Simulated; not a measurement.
CdI₂ built on the CdCl2 prototype, relaxed with r2SCAN+rVV10, was run in a plane-wave code under altered settings. All numbers are computed, without spin polarisation but where a row says otherwise.

```
Cd I
1.0
     2.12527    1.22703    6.89297
    -2.12527    1.22703    6.89297
     0.00000   -2.45405    6.89297
Cd I
1 2
Direct
  0.00000 0.00000 0.00000
  0.25034 0.25034 0.25034
  0.74966 0.74966 0.74966
```

The base run's other keys:
```yaml
kpoints:
  mp_grid: { grid: [4, 4, 4] }
hamiltonian:
  xc: hse06
scf:
  occupations: { method: fixed }
  n_extra_bands: 4
```

It takes 15 iterations with 2123 plane waves at 420 eV and 13 k points, and leaves a mean stress of +0.91 GPa. The gap over this mesh is 3.044 eV. It ran on 4 threads of Arm Neoverse N1, with other jobs on the host.

Outcomes, with energy and stress as changes against the base:
```csv
setting,outcome,ΔF (meV/atom),Δ mean stress (GPa),gap on the mesh (eV),iterations,wall time
"PBE hybrid, exx coeff 0.3, unscreened",converged,–,-0.2,4.075,18,49 s
"PBE hybrid, exx coeff 0.4, omega 0.1 1/Å",converged,–,-0.5,4.188,18,51 s
"PBE hybrid, exx coeff 1.0, omega 0.3 1/Å",converged,–,-1.5,5.445,24,63 s
"PBE hybrid, exx coeff 0.05, omega 0.5 1/Å",converged,–,+0.7,2.188,10,40 s
scf.mixing.preconditioner: resta,converged,0.0,0.0,3.044,15,50 s
basis.ecutwfc: 900,cut off,–,–,–,7,100 s
```
A dash marks a value that wasn't obtained or can't be compared. «Cut off» means the job's short time limit, which needn't be the setting's fault. Stress is positive in compression. The base took 52 s.

- PBE hybrid, exx coeff 0.3, unscreened. That is 30 % exact exchange, at all ranges, against HSE06's 25 % screened at 0.208 1/Å. The mean stress moves by -0.2 GPa and the gap on the mesh by +1.031 eV (to 4.075). Totals of different functionals aren't comparable.
- PBE hybrid, exx coeff 0.4, omega 0.1 1/Å. That is 40 % exact exchange, screened with ω = 0.1 1/Å, against HSE06's 25 % screened at 0.208 1/Å. The mean stress moves by -0.5 GPa and the gap on the mesh by +1.144 eV (to 4.188). Totals of different functionals aren't comparable. The program warns that on this mesh the truncation of the exchange isn't bounded, so part of the change can be an error of the mesh.
- PBE hybrid, exx coeff 1.0, omega 0.3 1/Å. That is 100 % exact exchange, screened with ω = 0.3 1/Å, against HSE06's 25 % screened at 0.208 1/Å. The mean stress moves by -1.5 GPa and the gap on the mesh by +2.401 eV (to 5.445). Totals of different functionals aren't comparable.
- PBE hybrid, exx coeff 0.05, omega 0.5 1/Å. That is 5 % exact exchange, screened with ω = 0.5 1/Å, against HSE06's 25 % screened at 0.208 1/Å. The mean stress moves by +0.7 GPa and the gap on the mesh by -0.857 eV (to 2.188). Totals of different functionals aren't comparable.
- basis.ecutwfc: 900. It was cut off at its time limit, after 7 iterations (the base needs 15). Error: SIGTERM received: cancelled by the caller after 4 completed SCF iterations

Within 1 meV an atom, 0.1 GPa and 0.005 eV of the base stay: scf.mixing.preconditioner: resta.

Spin-orbit coupling is left out, which matters wherever the heavy atoms make up the band edges.

The program warns that its thresholds are loose for a hybrid's stress.
